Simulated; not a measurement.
**LiAlH4 (P4/mmm)**

The calculation used an electronic-structure code, DFT PBE, scalar-relativistic, plane waves, PAW.

Plane waves to 420 eV, a k mesh through Γ of 8×8×6 on the computed 6-atom cell and Gaussian smearing (0.02 eV); no spin polarisation.

The structure is relaxed at this level of theory with its symmetry kept, and needn't be the ground state of this composition.

```yaml
crystal:
  lattice:
    - [3.32230, 0.00000, 0.00000]
    - [0.00000, 3.32230, 0.00000]
    - [0.00000, 0.00000, 5.77483]
  atoms:
    - { symbol: Li, position: [0.50000, 0.50000, 0.50000] }
    - { symbol: Al, position: [0.00000, 0.00000, 0.00000] }
    - { symbol: H, position: [0.00000, 0.00000, 0.69718] }
    - { symbol: H, position: [0.50000, 0.00000, 0.00000] }
    - { symbol: H, position: [0.00000, 0.50000, 0.00000] }
    - { symbol: H, position: [0.00000, 0.00000, 0.30282] }
```

**Question.** Formation energy from the elements' standard states (uncorrected)?

**Answer.** +0.006 eV/atom.

**Question.** Kohn–Sham band gap?

**Answer.** 1.84 eV.

**Question.** Orbital (Löwdin) character of the top 1 eV of the valence band?

**Answer.** H 1s 90 %.

**Question.** Orbital (Löwdin) character of the lowest 1 eV of the conduction band?

**Answer.** Li 2s 53 %, Al 3s 15 %, Al 3p 9 %, unprojected 17 %.

**Question.** Bader charge by site (e)?

**Answer.** Li (1 in the cell) 0.93, Al (1 in the cell) 2.29, H (2 in the cell) -0.80, H (2 in the cell) -0.81.

The cell holds layers, chains or molecules and no dispersion correction was added, so their binding is poorly described.

The cell was found from a structure generator's guess, not taken from experiment. Kohn–Sham gaps at this level usually fall short of measured ones. Löwdin shares on free-atom orbitals overweight diffuse shells in the empty bands.

Wall times with 6 atoms in the input, where recorded: PBE cell relaxation, 12 s; PBE single point, 53 s. They ran on one thread of Arm Neoverse V1. Launch command: `dft run input.yaml --threads 1 --pin off --max-ram 2048MiB --backend cpu --events-out ev --progress --plain --runs-dir out`. Each time covers all that its run computed. The hosts were shared, so the times are rough. The program was a development build.
